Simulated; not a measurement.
Bi (buckled honeycomb monolayer) at its r2SCAN geometry, run at 3 levels of theory. No magnetic order and no zero-point or thermal motion; the cell was built from a prototype and may be hypothetical.

The HSE06 input:
```yaml
crystal:
  lattice:
    - [4.3148968867, 0.0, 0.0]
    - [-2.1574484433, 3.7368103186, 0.0]
    - [0.0, 0.0, 27.0530695984]
  atoms:
    - { symbol: Bi, position: [0.3333333333, 0.6666666667, 0.3127438498] }
    - { symbol: Bi, position: [0.6666666667, 0.3333333333, 0.3757744986] }
  periodic: [true, true, false]
kpoints:
  mp_grid: { grid: [6, 6, 1] }
  band_path:
    path: [[0.0, 0.0, 0.0], [0.5, 0.0, 0.0], [0.3333333333, 0.3333333333, 0.0]]
    npoints: 1
hamiltonian:
  xc: hse06
scf:
  occupations: { method: fixed }
  n_extra_bands: 4
output:
  forces: true
  stress: true
  eigenvalues: true
```

Main results, then, where recorded, the levels near the gap in eV from the Fermi energy (columns number the bands from 0), one row a point of the path (Γ, M, K):
```
Crystal: 2 atoms, lattice volume = 436.202 Å³
Symmetry: 12 space group operations
Space group: P-3m1 (ITA 164)
```
```
Basis set: ecut = 420 eV, 8473 PW (Γ)
k-points: 7 of 36
SCF 1 stopped early in 4 iterations: F = -24792.858065 eV  dr2 = 1.02e-5
Exchange kernel: α = 0.2500, screened, ω = 0.2079 Å⁻¹, Wigner–Seitz truncation, v(0) = 1046.8788 eV·Å³, q-mesh 6×6×1
SCF 2 stopped early in 6 iterations: F = -24800.404211 eV  dr2 = 6.32e-7
hybrid outer 1: dexx = +6.139e-3 eV, tail = 1.63e-5 eV
SCF 3 converged in 5 iterations: F = -24800.404116 eV  dr2 = 4.38e-10
hybrid outer 2: dexx = +2.563e-7 eV, tail = 5.42e-9 eV, Δε = 1.30e-3 eV, ΔF = 5.87e-3 eV/Å
Free energy (F): -24800.404116 eV
Fermi energy:    -4.465343 eV
--- Forces (eV/Å), atoms counted from 1 ---
  atom   1  Bi      0.00000      0.00000      0.11271
  atom   2  Bi      0.00000      0.00000    -0.11271
--- 2D stress c σ (N/m, compression-positive) ---
       -0.219058       0.000000       0.000000
        0.000000      -0.219058       0.000000
        0.000000       0.000000       0.000000
  P = ½ c Tr σ = -0.2191 N/m
```
```tsv
band_10	band_11	band_12	band_13	band_14	band_15	band_16	band_17
-13.564	-8.944	-0.789	0.000	0.000	1.029	3.159	3.159
-11.797	-10.277	-3.404	-1.805	-1.607	1.848	2.745	3.908
-10.986	-10.986	-3.553	-2.178	-2.178	1.869	3.719	3.719
```

HSE06 gives a direct gap of 1.03 eV at Γ.

**Question.** Another run on the same cell gave
```
Basis set: ecut = 420 eV, 8473 PW (Γ)
k-points: 7 of 36
SCF 1 stopped early in 5 iterations: F = -24876.595496 eV  dr2 = 1.06e-5
SCF 2 stopped early in 6 iterations: F = -24825.374807 eV  dr2 = 1.71e-6
hybrid outer 1: dexx = +5.151e-3 eV, tail = 1.81e-5 eV
SCF 3 converged in 2 iterations: F = -24825.374718 eV  dr2 = 9.86e-8
hybrid outer 2: dexx = +1.965e-7 eV, tail = 2.69e-7 eV, Δε = 9.91e-4 eV
Free energy (F): -24825.374718 eV
Fermi energy:    -3.792794 eV
```
```tsv
band_20	band_21	band_22	band_23	band_24	band_25	band_26	band_27	band_28	band_29	band_30	band_31	band_32	band_33	band_34	band_35
-14.109	-14.109	-9.491	-9.491	-2.787	-2.787	-0.455	-0.455	-0.306	-0.306	0.306	0.306	1.814	1.814	3.274	3.274
-12.338	-12.338	-10.821	-10.821	-4.283	-4.283	-3.413	-3.413	-1.653	-1.653	0.994	0.994	2.169	2.169	3.257	3.257
-11.555	-11.555	-11.499	-11.499	-4.564	-4.564	-3.436	-3.436	-2.479	-2.479	1.155	1.155	2.806	2.806	3.323	3.323
```
Which level of theory gave it?

**Answer.** It is HSE06+SOC, judged by the exchange loop and the size of the gap (a near hybrid could fit too), with spin-orbit coupling since the bands come doubled, on 6×6×1; the blocks that differ from the first input, but for the band path:
```yaml
scf:
  occupations: { method: fermi_dirac, width: 0.02 }
  n_extra_bands: 8
magnetization:
  noncollinear: true
  spin_orbit: true
output:
  eigenvalues: true
```
With HSE06+SOC the gap is 0.61 eV and direct, at Γ.

Hartree-Fock. Against the first input these blocks differ (the band path and keys that only write files left aside):
```yaml
hamiltonian:
  xc: hf
```

```
Basis set: ecut = 420 eV, 8473 PW (Γ)
k-points: 7 of 36
SCF 1 stopped early in 5 iterations: F = -24514.646616 eV  dr2 = 2.24e-6
Exchange kernel: α = 1.0000, full range, Wigner–Seitz truncation, v(0) = 21568.4221 eV·Å³, q-mesh 6×6×1
SCF 2 stopped early in 6 iterations: F = -24520.521650 eV  dr2 = 3.94e-5
hybrid outer 1: dexx = +6.363e-1 eV, tail = 4.27e-3 eV
SCF 3 stopped early in 4 iterations: F = -24520.512898 eV  dr2 = 1.84e-7
hybrid outer 2: dexx = +3.668e-4 eV, tail = 2.25e-5 eV, Δε = 1.26e-2 eV, ΔF = 9.58e-2 eV/Å
SCF 4 converged in 6 iterations: F = -24520.512897 eV  dr2 = 3.88e-11
hybrid outer 3: dexx = +2.270e-6 eV, tail = 7.15e-8 eV, Δε = 1.11e-3 eV, ΔF = 2.45e-3 eV/Å
SCF 5 converged in 3 iterations: F = -24520.512897 eV  dr2 = 5.37e-11
hybrid outer 4: dexx = +8.294e-9 eV, tail = 6.21e-10 eV, Δε = 1.32e-4 eV, ΔF = 4.10e-4 eV/Å
Free energy (F): -24520.512897 eV
Fermi energy:    -5.844584 eV
--- Forces (eV/Å), atoms counted from 1 ---
  atom   1  Bi      0.00000      0.00000      0.36281
  atom   2  Bi      0.00000      0.00000    -0.36281
--- 2D stress c σ (N/m, compression-positive) ---
        0.675385       0.000000       0.000000
        0.000000       0.675385       0.000000
        0.000000       0.000000       0.000000
  P = ½ c Tr σ = 0.6754 N/m
```
```tsv
band_10	band_11	band_12	band_13	band_14	band_15	band_16	band_17
-17.179	-10.806	-1.173	0.000	0.000	5.070	6.241	6.294
-14.729	-12.628	-4.419	-2.346	-2.129	6.003	6.839	8.605
-13.595	-13.595	-4.635	-2.888	-2.888	5.951	8.128	8.128
```

The Hartree-Fock gap is direct at Γ: 5.07 eV. With the atoms held, the mean in-plane stress is +0.7 N/m (compression positive). (The program warns that its thresholds are loose for a hybrid's stress.)

Totals of different functionals, or with and without spin-orbit coupling, can't be compared.

Only the levels marked +SOC include spin-orbit coupling.

The meshes of the hybrids are coarse, so their gaps aren't converged to the digits shown.

For some runs the program warns that the potential is rough where the density is thin, which bears on empty states near the vacuum.

Time and hardware: 6 timed runs behind this (inputs of 2 atoms) took 8.5 to 88 s of wall time each (median 43 s), on 2 threads of AMD EPYC 7R13 (Zen 3), plus one NVIDIA H100 GPU for 5 of the runs. Of these: r2SCAN relaxation, 29 s on one NVIDIA H100 GPU, with 2 threads; HSE06 single point, 56 s on one NVIDIA H100 GPU, with 2 threads. This isn't a like-for-like benchmark. The hosts were shared with other jobs. The program was a development build.
